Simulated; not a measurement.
**Equation of state of magnesium, hcp**

The calculation used DFT, PBE, plane waves (420 eV) with PAW, scalar-relativistic.

The cell is scaled uniformly from the relaxed one, with fractional coordinates and shape fixed. Energies are extrapolated to zero smearing, pressures are those at the given smearing. Magnetic state: spin not included.

| V (Å³/atom) | E − E₀ (meV/atom) | P (GPa) |
| --- | --- | --- |
| 20.184 | 46.6 | 6.03 |
| 21.101 | 19.4 | 3.63 |
| 22.019 | 4.6 | 1.67 |
| 22.936 | 0.0 | 0.07 |
| 23.854 | 3.7 | -1.24 |
| 24.771 | 14.2 | -2.32 |
| 25.689 | 30.2 | -3.19 |

Task: Fit a third-order Birch-Murnaghan equation.

Result: V₀ = 22.96 Å³/atom, B₀ = 36 GPa, B₀′ = 4.0.

Time and hardware: 7 timed runs behind this (PBE equation of state; inputs of 2 atoms) needed 6.5 to 9.5 s of wall time each (median 7.1 s), on one thread (processor not recorded). The program was a development build.
